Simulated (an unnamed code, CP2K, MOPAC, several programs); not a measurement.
Energy against volume for an ordered 4-atom cell of In2AsN on the zincblende lattice (R3m), at fixed shape and fractional coordinates, computed by several methods (PBE and r2SCAN, where shown, with plane waves in the unnamed code); the cell shown is that of r2SCAN. With free coordinates or axes held, a curve is too stiff, and on another method's shape its minimum isn't the method's own volume. The symmetry is R3m (No. 160, trigonal); conventional cell a = 3.886 Å, c = 19.727 Å, 21.50 Å³ an atom. Around N lie 4 In at 2.16–2.31 Å; around As lie 4 In at 2.55–2.65 Å; around In lie 3 N at 2.31 Å and 1 As at 2.65 Å; around In lie 1 N at 2.16 Å and 3 As at 2.55 Å. Simulation only: spin-unpolarised, and no claim that this is the phase found in nature. Energies count from each curve's lowest point; fits are third-order Birch-Murnaghan.

```yaml
crystal:
  lattice:
    - [1.94318, 1.12189, 6.57573]
    - [-1.94318, 1.12189, 6.57573]
    - [0.00000, -2.24379, 6.57573]
  atoms:
    - { symbol: N, position: [0.99961, 0.99961, 0.99961] }
    - { symbol: As, position: [0.50351, 0.50351, 0.50351] }
    - { symbol: In, position: [0.63760, 0.63760, 0.63760] }
    - { symbol: In, position: [0.10928, 0.10928, 0.10928] }
```

light PBE (260 eV and a coarse mesh), on the shape of the cell shown:
```csv
V (Å³/atom),E (meV/atom)
19.783,71.25
20.643,36.33
21.503,0.00
22.363,3.18
23.223,9.35
24.083,24.89
```
The points scatter about the fit by more than 0.3 meV an atom, since at so low a cutoff the number of plane waves jumps with the volume, so no fit is quoted.

r2SCAN, on the shape of its own relaxed cell:

| V (Å³/atom) | E (meV/atom) |
| --- | --- |
| 20.213 | 23.03 |
| 20.858 | 5.45 |
| 21.503 | 0.00 |
| 22.148 | 4.78 |
| 22.793 | 18.18 |

V₀ = 21.51 Å³ an atom and B₀ = 84 GPa.

PBE, on the shape of its own relaxed cell:
```tsv
V (Å³/atom)	E (meV/atom)
20.927	20.53
21.595	4.94
22.263	0.00
22.931	4.05
23.599	15.64
```
V₀ = 22.28 Å³ an atom and B₀ = 71 GPa.

Q: PM7 (MOPAC), on the shape of the cell shown, as a cluster of 108 atoms at the zone centre, gives
```
V (Å³/atom)  E (meV/atom)
     18.923         39.78
     20.213          0.00
     21.503         34.51
     22.793        123.39
     24.083        256.34
```
What equilibrium volume and bulk modulus follow?

A: V₀ = 20.20 Å³ an atom and B₀ = 142 GPa.

PBE/SZV (CP2K), on the shape of the cell shown:
```
V (Å³/atom)  E (meV/atom)
     18.923        270.68
     20.213        119.83
     21.503         36.07
     22.793          0.55
     24.083          0.00
```
V₀ = 23.45 Å³ an atom and B₀ = 67 GPa. The lowest point lies at an end of the range, so the fit is barely bracketed.

Wall-clock times, where recorded: PBE single point in the unnamed code (11 runs, 4 atoms), 1.2 to 4.4 s each on 2 threads; r2SCAN single point in the unnamed code (5 runs, 4 atoms), 10 to 12 s each on 2 threads. They ran on Arm Neoverse V1. The hosts were shared with other jobs. The unnamed code was a development build.
